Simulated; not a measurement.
**Notes on Hf₂CuSb₃**

```xyz
6
Lattice="3.9485 -0.0055 -0.0116 -0.0055 3.8457 0.0135 -0.0254 0.0296 8.8816" Properties=species:S:1:pos:R:3 pbc="T T T"
Sb    2.0088    1.9848    8.8404
Hf   -0.0045    3.8004    0.0518
Hf   -0.0005    1.9102    6.4941
Cu    1.9325    0.1047    2.3504
Sb    3.8907    1.9030    3.4970
Sb    1.9764    0.1114    5.3949
```

Method: PBE, no spin polarisation; PAW, plane waves to 420 eV, 5×5×2 (shifted by 0, 0, 0.5 steps) mesh, fermi-dirac occupations (width 0.1 eV), atoms fixed.

Question: Give the Bader charges.

Answer: Bader charges in e: Hf +1.01 to +1.09, Cu -0.18, Sb -1.12 to -0.14. In the mean Hf gives up most and Sb takes most.

Question: Is the cell too large or too small?

Answer: The pressure is 3.2 GPa (compression positive), so with the atoms held at these fractions the cell would first expand; the forces are large, so a full relaxation may end otherwise. The principal stresses -2.5, 4.3, 7.8 GPa differ, so its shape would change too.

Question: Which atom feels the largest force, and which way?

Answer: The largest is on Hf2: 1.98 eV/Å, components (0.84, 1.16, 1.38). It makes 137° with the line to a nearest neighbour, Sb1 at 2.65 Å, pointing away from it.

Question: Is it stable against the elements?

Answer: 0.01 eV an atom against the elements' usual phases (free molecules for gases, crystals otherwise, with no correction for O₂ or N₂), too near zero to call. Relaxing would lower it.

Question: Is there a gap?

Answer: It is a metal, with about 4.5 states/eV a cell as the mean within 0.25 eV of the Fermi level, mostly Hf d (55 %) and Sb p (28 %).

Question: Describe some of the short contacts.

Answer: Sb–Hf at 2.65 Å: least valence density 0.43 e/Å³ and ELF 0.32 there. Cu–Sb at 2.90 Å: least valence density 0.22 e/Å³ and ELF 0.31 there. Hf–Cu at 3.02 Å: least valence density 0.17 e/Å³ and ELF 0.24 there. Both are smooth PAW fields, read partly inside the augmentation spheres.

Origin: a cell with a point defect, so it need not be a known compound. Caveats: the k mesh is coarse if the cell is a metal; atoms or cell far from equilibrium.

Time and hardware: the run behind this (6 atoms in its input) took 73 s (wall time) on 2 threads (processor not recorded). The program was a development build.
